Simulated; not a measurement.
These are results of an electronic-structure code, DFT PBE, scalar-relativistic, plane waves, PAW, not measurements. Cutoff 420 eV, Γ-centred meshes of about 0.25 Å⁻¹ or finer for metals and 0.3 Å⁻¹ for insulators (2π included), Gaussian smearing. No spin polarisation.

This relaxed Nb₃B₅ cell comes from a structure search over trial cells.

```cif
data_structure
_symmetry_space_group_name_H-M 'P-62m'
_symmetry_Int_Tables_number 189
_cell_length_a 5.4080
_cell_length_b 5.4080
_cell_length_c 3.2152
_cell_angle_alpha 90.000
_cell_angle_beta 90.000
_cell_angle_gamma 120.000
_cell_volume 81.44
loop_
_atom_site_label
_atom_site_type_symbol
_atom_site_symmetry_multiplicity
_atom_site_Wyckoff_symbol
_atom_site_fract_x
_atom_site_fract_y
_atom_site_fract_z
_atom_site_occupancy
Nb1 Nb 3 g 0.67538 0.67538 0.50000 1
B1 B 3 f 0.00000 0.65515 0.00000 1
B2 B 2 c 0.33333 0.66667 0.00000 1
```

Problem. Does it survive phonon and random-displacement tests?

Solution. As far as tested, yes. The phonons on a 2×2×2 q mesh of the computed 8-atom cell show no imaginary mode. (Phonon run: 6×6×10 k mesh, Gaussian smearing of 0.10 eV.) After random moves of the atoms it relaxes back. The optical modes at Γ run from 230 to 848 cm⁻¹. Nb is surrounded by 10 B at 2.40–2.43 Å; B on a site of symmetry m2m is surrounded by 2 B at 1.77 Å and 6 Nb at 2.40–2.42 Å; B on a site of symmetry -6 is surrounded by 3 B at 1.77 Å and 6 Nb at 2.43 Å.

Phonons of metals hang on the k mesh and the smearing.

Wall time of the runs, where recorded: PBE cell relaxation (8 atoms), 50 s on one thread; PBE phonon run, 7.3 min on 3 threads. They ran on Intel Xeon Platinum 8175M (Skylake/Cascade Lake). Launch command of the longer: `dft run input.yaml --threads 3 --pin off --max-ram 7680MiB --backend cpu --events-out ev --progress --plain --runs-dir out`. The times give a sense of scale, and aren't a controlled comparison. The hosts were shared with other jobs. The program was a development build.
